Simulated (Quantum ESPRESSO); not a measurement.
# KCl (Sylvite): from the cell to the phonon bands, part 3 of 5

How does KCl (Sylvite) vibrate, and is this structure a minimum?

Quantum ESPRESSO 7.5; DFT PBE, scalar-relativistic, plane waves, PseudoDojo norm-conserving pseudopotentials.

So far, highest frequency (cm⁻¹): step 7 (interpolated phonon bands) 196.

### Step 10. Check by a frozen phonon

The atoms are moved along one mode, by 0.015 Å at most in any Cartesian component, and the restoring forces give its frequency without the response code: a check of the response kernel of this functional.

File frozen.in:

```
 &control
    calculation='scf',
    prefix='x',
    outdir='./tmp',
    pseudo_dir='./pseudo',
    tprnfor=.true.,
 /
 &system
    ibrav=2,
    celldm(1)=12.05668991,
    nat=2,
    ntyp=2,
    ecutwfc=81.0,
    occupations='fixed',
    nbnd=10,
 /
 &electrons
    conv_thr=1.0d-11,
    mixing_beta=0.7,
    electron_maxstep=100,
 /
ATOMIC_SPECIES
 K      39.0983  K.upf
 Cl     35.4500  Cl.upf
ATOMIC_POSITIONS crystal
 K      0.002131719  -0.002131719   0.002131719
 Cl     0.497648949   0.502351051   0.497648949
K_POINTS automatic
 8 8 8 0 0 0
```

On the command line:

```console
$ OMP_NUM_THREADS=1 mpirun -n 4 pw.x -nk 4 -in frozen.in > frozen.out
```

Numbers of over 12 decimals in the logs are rounded to 6 here.

The program printed:

```text
[banners, grids, parts of the stress and lines that vanish by symmetry left out]
[banner, memory and clock lines left out]
Program PWSCF v.7.5

     G-vector sticks info

     bravais-lattice index     =            2
     lattice parameter (alat)  =      12.0567  a.u.
     unit-cell volume          =     438.1515 (a.u.)^3
     number of atoms/cell      =            2
     number of atomic types    =            2
     number of electrons       =        16.00
     number of Kohn-Sham states=           10
     kinetic-energy cutoff     =      81.0000  Ry
     charge density cutoff     =     324.0000  Ry
     scf convergence threshold =      1.0E-11
     mixing beta               =       0.7000
     number of iterations used =            8  plain     mixing
     Exchange-correlation= PBE
                           (   1   4   3   4   0   0   0)

     celldm(1)=  12.056690  celldm(2)=   0.000000  celldm(3)=   0.000000
     celldm(4)=   0.000000  celldm(5)=   0.000000  celldm(6)=   0.000000

     crystal axes: (cart. coord. in units of alat)
               a(1) = (  -0.500000   0.000000   0.500000 )
               a(2) = (   0.000000   0.500000   0.500000 )
               a(3) = (  -0.500000   0.500000   0.000000 )

     reciprocal axes: (cart. coord. in units 2 pi/alat)
               b(1) = ( -1.000000 -1.000000  1.000000 )
               b(2) = (  1.000000  1.000000  1.000000 )
               b(3) = ( -1.000000  1.000000 -1.000000 )

     PseudoPot. # 1 for K  read from file:
     ./pseudo/K.upf
     Pseudo is Norm-conserving + core correction, Zval =  9.0
     Using radial grid of 2222 points,  6 beta functions with:
                l(1) =   0
                l(2) =   0
                l(3) =   1
                l(4) =   1
                l(5) =   2
                l(6) =   2

     PseudoPot. # 2 for Cl read from file:
     ./pseudo/Cl.upf
     Pseudo is Norm-conserving + core correction, Zval =  7.0
     Using radial grid of 1028 points,  6 beta functions with:
                l(1) =   0
                l(2) =   0
                l(3) =   1
                l(4) =   1
                l(5) =   2
                l(6) =   2

     atomic species   valence    mass     pseudopotential
     K                 9.00    39.09830     K ( 1.00)
     Cl                7.00    35.45000     Cl( 1.00)

      8 Sym. Ops. (no inversion) found

   Cartesian axes

     site n.     atom                  positions (alat units)
         1        K      tau(   1) = (  -0.0021317   0.0000000   0.0000000  )
         2        Cl     tau(   2) = (  -0.4976489   0.5000000   0.5000000  )

     number of k points=    59
                       cart. coord. in units 2pi/alat
        k(    1) = (   0.0000000   0.0000000   0.0000000), wk =   0.0039062
        k(    2) = (  -0.1250000   0.1250000  -0.1250000), wk =   0.0312500
        k(    3) = (  -0.2500000   0.2500000  -0.2500000), wk =   0.0312500
        [... further k-points left out ...]

     Dense  grid:    43215 G-vectors     FFT dimensions: (  50,  50,  50)

     Initial potential from superposition of free atoms

     starting charge      15.9808, renormalised to      16.0000
     Starting wfcs are    9 randomized atomic wfcs +    1 random wfcs

     per-process dynamical memory:    42.9 Mb

     Self-consistent Calculation

     iteration #  1     ecut=    81.00 Ry     beta= 0.70
     Davidson diagonalization with overlap
     ethr =  1.00E-02,  avg # of iterations =  6.0

     Threshold (ethr) on eigenvalues was too large:
     Diagonalizing with lowered threshold

     Davidson diagonalization with overlap
     ethr =  4.87E-04,  avg # of iterations =  2.6

     total energy              =     -93.16950055 Ry
     estimated scf accuracy    <       0.07615216 Ry

     iteration #  2     ecut=    81.00 Ry     beta= 0.70
     Davidson diagonalization with overlap
     ethr =  4.76E-04,  avg # of iterations =  3.1

     total energy              =     -93.19219338 Ry
     estimated scf accuracy    <       0.02243612 Ry

     iteration #  3     ecut=    81.00 Ry     beta= 0.70
     Davidson diagonalization with overlap
     ethr =  1.40E-04,  avg # of iterations =  3.1

     total energy              =     -93.19710525 Ry
     estimated scf accuracy    <       0.00033774 Ry

     iteration #  4     ecut=    81.00 Ry     beta= 0.70
     Davidson diagonalization with overlap
     ethr =  2.11E-06,  avg # of iterations =  8.2

     total energy              =     -93.19728249 Ry
     estimated scf accuracy    <       0.00000984 Ry

     iteration #  5     ecut=    81.00 Ry     beta= 0.70
     Davidson diagonalization with overlap
     ethr =  6.15E-08,  avg # of iterations =  3.1

     total energy              =     -93.19728696 Ry
     estimated scf accuracy    <       0.00000058 Ry

     iteration #  6     ecut=    81.00 Ry     beta= 0.70
     Davidson diagonalization with overlap
     ethr =  3.60E-09,  avg # of iterations =  3.5

     total energy              =     -93.19728736 Ry
     estimated scf accuracy    <       0.00000006 Ry

     iteration #  7     ecut=    81.00 Ry     beta= 0.70
     Davidson diagonalization with overlap
     ethr =  3.80E-10,  avg # of iterations =  2.7

     total energy              =     -93.19728738 Ry
     estimated scf accuracy    <          4.0E-10 Ry

     iteration #  8     ecut=    81.00 Ry     beta= 0.70
     Davidson diagonalization with overlap
     ethr =  2.52E-12,  avg # of iterations =  5.7

     total energy              =     -93.19728738 Ry
     estimated scf accuracy    <          5.9E-10 Ry

     iteration #  9     ecut=    81.00 Ry     beta= 0.70
     Davidson diagonalization with overlap
     ethr =  2.52E-12,  avg # of iterations =  2.0

     total energy              =     -93.19728738 Ry
     estimated scf accuracy    <          1.6E-11 Ry

     iteration # 10     ecut=    81.00 Ry     beta= 0.70
     Davidson diagonalization with overlap
     ethr =  1.00E-13,  avg # of iterations =  3.4

     End of self-consistent calculation

          k = 0.0000 0.0000 0.0000 (  5329 PWs)   bands (ev):

   -26.6630 -11.4390 -10.1226 -10.1226 -10.1225   0.6343   0.6343   0.6343
     5.6845   8.9757

          k =-0.1250 0.1250-0.1250 (  5378 PWs)   bands (ev):

   -26.6618 -11.4672 -10.1240 -10.1239 -10.0872   0.4577   0.5889   0.5889
     6.0440   8.8561

     [... levels at further k-points left out ...]

     highest occupied, lowest unoccupied level (ev):     0.6343    5.6845

!    total energy              =     -93.19728738 Ry
     estimated scf accuracy    <          4.4E-13 Ry

     The total energy is the sum of the following terms:
     one-electron contribution =     -30.88128602 Ry
     hartree contribution      =      20.36684867 Ry
     xc contribution           =     -21.86041857 Ry
     ewald contribution        =     -60.82243146 Ry

     convergence has been achieved in  10 iterations

     Forces acting on atoms (cartesian axes, Ry/au):

     atom    1 type  1   force =     0.00120155    0.00000000    0.00000000
     atom    2 type  2   force =    -0.00120155    0.00000000    0.00000000

     Total force =     0.001699     Total SCF correction =     0.000001

     XML data file, charge density, pseudopotentials, collected wavefunctions
```

The job ended after 14 s (4 MPI ranks of INTEL XEON PLATINUM 8581C at 2.10GHz (Emerald Rapids), shared host).

Read from the output:

```yaml
gap_on_the_k_mesh: 5.050 eV
frequency_from_the_forces: 125.7 cm⁻¹
frequency_from_linear_response: 125.5 cm⁻¹
```

The forces give 125.7 cm⁻¹ against 125.5 cm⁻¹ from linear response after the sum rule.

### Step 11. Sum rules set otherwise (asr crystal)

The rule can be imposed in more than one way; the choices should agree where the raw error is small.

File dynmat.in:

```
 &input
    fildyn='x.dyn1',
    asr='crystal',
    fileig='dynmat.eig',
    lperm=.true.,
 /
```

On the command line:

```console
$ dynmat.x -in dynmat.in > dynmat.out
```

The program printed:

```text
[banner, memory and clock lines left out]
Program DYNMAT v.7.5

     Reading Dynamical Matrix from file x.dyn1
     ...Force constants read
     ...epsilon and Z* read
     Acoustic Sum Rule: || Z*(ASR) - Z*(orig)|| =    6.307235E-04
     Acoustic Sum Rule: ||dyn(ASR) - dyn(orig)||=    3.318649E-05
     A direction for q was not specified:TO-LO splitting will be absent

     Polarizability (A^3 units)
     multiply by 0.700370 for Clausius-Mossotti correction
         6.631278    0.000000    0.000000
        -0.000000    6.631278    0.000000
         0.000000    0.000000    6.631278

     IR activities are in (D/A)^2/amu units

# mode   [cm-1]    [THz]      IR
    1     -0.00   -0.0000    0.0000
    2     -0.00   -0.0000    0.0000
    3      0.00    0.0000    0.0000
    4    125.52    3.7630    1.5846
    5    125.52    3.7630    1.5846
    6    125.52    3.7630    1.5846

Electronic dielectric permittivity tensor (relative, adimensional)
         2.283451    0.000000    0.000000
        -0.000000    2.283451    0.000000
         0.000000    0.000000    2.283451

 ... with zone-center polar mode contributions
         5.587203   -0.000000   -0.000000
        -0.000000    5.587203    0.000000
        -0.000000    0.000000    5.587203
```

Wall time 0.59 s (1 thread).

Numbers from this step:

```
mean static dielectric constant : 5.587
```

Zone-centre frequencies as printed; negative means imaginary. Modes:

```csv
mode,frequency (cm⁻¹)
1,0
2,0
3,0
4,125.5
5,125.5
6,125.5
```

Against the first rule no mode moves by more than 0.1 cm⁻¹.

### Step 12. Sum rules set otherwise: a sum rule for molecules or wires on a crystal

This rule also removes rotations, which suits molecules and not a crystal; it is tried to see the harm.

File dynmat.in:

```
 &input
    fildyn='x.dyn1',
    asr='zero-dim',
    fileig='dynmat.eig',
    lperm=.true.,
 /
```

On the command line:

```console
$ dynmat.x -in dynmat.in > dynmat.out
```

The program printed:

```text
[banner, memory and clock lines left out]
Program DYNMAT v.7.5

     Reading Dynamical Matrix from file x.dyn1
     ...Force constants read
     ...epsilon and Z* read
     Acoustic Sum Rule: || Z*(ASR) - Z*(orig)|| =    2.260052E+00
     Acoustic Sum Rule: ||dyn(ASR) - dyn(orig)||=    6.270900E-02
     A direction for q was not specified:TO-LO splitting will be absent

     Polarizability (A^3 units)
     multiply by 0.700370 for Clausius-Mossotti correction
         6.631278    0.000000    0.000000
        -0.000000    6.631278    0.000000
         0.000000    0.000000    6.631278

     IR activities are in (D/A)^2/amu units

# mode   [cm-1]    [THz]      IR
    1     -0.00   -0.0000    0.0000
    2     -0.00   -0.0000    0.0000
    3     -0.00   -0.0000    0.0000
    4      0.00    0.0000    0.0000
    5      0.00    0.0000    0.0000
    6    125.52    3.7630    1.5846

Electronic dielectric permittivity tensor (relative, adimensional)
         2.283451    0.000000    0.000000
        -0.000000    2.283451    0.000000
         0.000000    0.000000    2.283451

 ... with zone-center polar mode contributions
         3.384702   -1.101251   -1.101251
        -1.101251    3.384702    1.101251
        -1.101251    1.101251    3.384702
```

The job ended after 0.58 s (1 thread).

The run ended normally, but on settings that are not sound.

The fault: a sum rule for molecules or wires on a crystal; 2 optical modes are projected out to zero frequency, as if they were rotations, and the static dielectric tensor is spoilt.

For a crystal the rule has to be 'simple' or 'crystal'.

Zone-centre frequencies as printed; negative means imaginary. Modes:

```csv
mode,frequency (cm⁻¹)
1,0
2,0
3,0
4,0
5,0
6,125.5
```

### Step 13. The LO-TO splitting (1 0 0)

A longitudinal polar mode sets up a macroscopic field that stiffens it; the term hangs on the direction from which q goes to zero.

File dynmat.in:

```
 &input
    fildyn='x.dyn1',
    asr='simple',
    fileig='dynmat.eig',
    q(1)=1.0,
    q(2)=0.0,
    q(3)=0.0,
 /
```

On the command line:

```console
$ dynmat.x -in dynmat.in > dynmat.out
```

The program printed:

```text
[banner, memory and clock lines left out]
Program DYNMAT v.7.5

     Reading Dynamical Matrix from file x.dyn1
     ...Force constants read
     ...epsilon and Z* read

     Polarizability (A^3 units)
     multiply by 0.700370 for Clausius-Mossotti correction
         6.631278    0.000000    0.000000
        -0.000000    6.631278    0.000000
         0.000000    0.000000    6.631278

     IR activities are in (D/A)^2/amu units

# mode   [cm-1]    [THz]      IR
    1     -0.00   -0.0000    0.0000
    2     -0.00   -0.0000    0.0000
    3     -0.00   -0.0000    0.0000
    4    125.54    3.7636    1.5846
    5    125.54    3.7636    1.5846
    6    196.36    5.8866    1.5846
```

Elapsed: 0.58 s, on 1 thread.

Numbers from this step:

```
highest mode moved by the LO-TO term : 196.4 cm⁻¹
```

Zone-centre frequencies as printed; negative means imaginary. Modes:

```csv
mode,frequency (cm⁻¹)
1,0
2,0
3,0
4,125.5
5,125.5
6,196.4
```

The field moves one mode, from 126 to 196 cm⁻¹; the others stay.

### Step 14. The dispersion under another sum rule (asr crystal)

The sum rule corrects the force constants themselves, so it can shift branches at any wavevector, low ones most.

File matdyn.in:

```
 &input
    asr='crystal',
    flfrc='x.fc',
    flfrq='x.freq',
    flvec='x.modes',
    q_in_band_form=.true.,
    q_in_cryst_coord=.true.,
 /
8
  0.0000000   0.0000000   0.0000000   8  ! GAMMA
 -0.0000000   0.5000000   0.5000000   8  ! X
 -0.0000000   0.6250000   0.3750000   1  ! U
 -0.3750000   0.3750000  -0.0000000   8  ! K
  0.0000000   0.0000000   0.0000000   8  ! GAMMA
 -0.0000000   0.5000000  -0.0000000   8  ! L
 -0.2500000   0.5000000   0.2500000   8  ! W
 -0.0000000   0.5000000   0.5000000   1  ! X
```

On the command line:

```console
$ matdyn.x -in matdyn.in > matdyn.out
```

The program printed:

```text
[banner, memory and clock lines left out]
Program MATDYN v.7.5

 mass for atomic type   1 not given; uses mass from file x.fc
 mass for atomic type   2 not given; uses mass from file x.fc
 Norm of the difference between old and new effective charges:    6.87e-18

 Norm of the difference between old and new force-constants:   4.14831e-06
```

The job ended after 0.63 s (1 thread).

At the labelled points the branches move by no more than 0.2 cm⁻¹.

### Step 15. Ground state, volume × 0.97

Bonds stiffen under compression, so frequencies follow the volume; the atoms are not relaxed anew.

File scf.in:

```
 &control
    calculation='scf',
    prefix='x',
    outdir='./tmp',
    pseudo_dir='./pseudo',
    tprnfor=.true.,
    tstress=.true.,
 /
 &system
    ibrav=2,
    celldm(1)=11.93489683,
    nat=2,
    ntyp=2,
    ecutwfc=81.0,
    occupations='fixed',
    nbnd=10,
 /
 &electrons
    conv_thr=1.0d-12,
    mixing_beta=0.7,
    electron_maxstep=100,
 /
ATOMIC_SPECIES
 K      39.0983  K.upf
 Cl     35.4500  Cl.upf
ATOMIC_POSITIONS crystal
 K      0.000000000   0.000000000   0.000000000
 Cl     0.500000000   0.500000000   0.500000000
K_POINTS automatic
 8 8 8 0 0 0
```

On the command line:

```console
$ OMP_NUM_THREADS=1 mpirun -n 4 pw.x -nk 4 -in scf.in > scf.out
```

The program printed:

```text
[banners, grids, parts of the stress and lines that vanish by symmetry left out]
[banner, memory and clock lines left out]
Program PWSCF v.7.5

[...]
kinetic-energy cutoff     =      81.0000  Ry
     charge density cutoff     =     324.0000  Ry
     scf convergence threshold =      1.0E-12
[...]
Exchange-correlation= PBE
                           (   1   4   3   4   0   0   0)
[...]
48 Sym. Ops., with inversion, found
[...]
number of k points=    29
[...]
End of self-consistent calculation
[...]
highest occupied, lowest unoccupied level (ev):     0.8323    5.9846
!    total energy              =     -93.19708764 Ry
[...]
convergence has been achieved in  10 iterations
[...]
atom    1 type  1   force =     0.00000000    0.00000000    0.00000000
     atom    2 type  2   force =     0.00000000    0.00000000    0.00000000
     Total force =     0.000000     Total SCF correction =     0.000000
[...]
total   stress  (Ry/bohr**3)                   (kbar)     P=        5.33
[...]
XML data file, charge density, pseudopotentials, collected wavefunctions
```

Wall time 8.3 s (4 MPI ranks); 32 s of CPU time.

Numbers from this step:

```
volume per atom   : 31.49 Å³
pressure          : 0.533 GPa
gap on the k-mesh : 5.152 eV
```

(Continued in part 4 of 5.)

[Host names and launcher messages were left out of these logs when they were recorded.]

[Logs are printed without paths, hosts, clocks, repeated set-up lines and the standing remarks that a program may print on its own settings, such as how far it seeks lower states.]

[Hosts, paths, dates, database ids (printed as entryN), source tags and the programs' standing remarks are cut or masked in the printed files.]
